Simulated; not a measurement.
Computed with DFT PBE, scalar-relativistic, plane waves, PAW. Cutoff 420 eV, Γ-centred meshes of about 0.25 Å⁻¹ or finer for metals and 0.3 Å⁻¹ for insulators (2π included), Gaussian smearing. No spin polarisation.

Temperature and zero-point effects are left out.

Two forms of Mg3Ge3N2 were relaxed alike.

A.

```xyz
8
Lattice="3.1309 0.0000 0.0000 0.0000 3.1309 0.0000 0.0000 0.0000 12.5100" Properties=species:S:1:pos:R:3 pbc="T T T"
Mg    1.5654    1.5654    8.3750
Mg    1.5654    1.5654    4.1351
Mg    0.0000    0.0000    6.2550
Ge    1.5654    1.5654    0.0000
Ge    0.0000    0.0000    2.0650
Ge    0.0000    0.0000   10.4450
N     0.0000    0.0000    8.4867
N     0.0000    0.0000    4.0233
```

B.

```xyz
8
Lattice="3.2328 0.0000 0.0000 -1.6164 2.7997 0.0000 0.0000 0.0000 13.9706" Properties=species:S:1:pos:R:3 pbc="T T T"
Mg    1.6164    0.9332    2.1762
Mg    0.0000    1.8664   11.7944
Mg    0.0000    0.0000    0.0000
Ge    1.6164    0.9332    9.1204
Ge    0.0000    1.8664    4.8502
Ge    0.0000    0.0000    6.9853
N     0.0000    1.8664    1.3485
N     1.6164    0.9332   12.6221
```

Problem. Which is lower in energy, and by how much?

Solution. B is lower, by 68 meV/atom. A has space group P4/mmm (No. 123), 15.3 Å³/atom and no gap on its mesh; B has space group P-3m1 (No. 164), 15.8 Å³/atom and no gap. Counting Ge or N atoms around Mg (for each partner element, those within 1.25 times its shortest distance or 1.15 times the sum of covalent radii, where it is the nearest in units of that sum or under 1.3; a plus sign parts groups by distance over the sum of covalent radii; a slash parts the counts of unlike sites), A has Mg 2/8 and B has Mg 3+3/6. The lower one is the more open, so pressure narrows the difference. Both come from trial cells of a structure search.

With atoms moved at random, B came back. A had no clear such test and can be a saddle point.

The preference for B, by 68 meV/atom, probably comes from how nitrogen is bound. In B each N sits in a distorted octahedron of Mg alone, so the cell reads as a Mg3N2 slab alternating with a Ge slab. In A one of the six N neighbours is Ge, and the central Mg keeps only two N contacts. B thus gives the hard, strongly electronegative anion more contact with the most electropositive partner, and its Ge–Ge contacts are also shorter.

Counting Mg as divalent and N as a trivalent anion balances the nitride part and leaves Ge formally neutral. Yet neither form gives Ge its usual tetrahedral network: the Ge–Ge contacts are more numerous and clearly longer than normal single bonds, which suggests delocalised, metallic bonding in the Ge slabs and fits the missing gap. PBE's tendency to close small gaps may contribute.

The ordering doesn't show that B is stable against separation into Mg3N2 and diamond-type Ge, a natural competitor given its layering.

Cost: of two of the runs behind this (PBE cell relaxation; inputs of 8 atoms), the shorter took 4.4 min of wall time and the longer 7.8 min, on one thread of Intel Xeon at 2.5 GHz (Skylake/Cascade Lake). Launch command: `dft run input.yaml --threads 1 --pin off --max-ram 2560MiB --backend cpu --events-out ev --progress --plain --runs-dir out`. The hosts were shared, and the program was a development build.
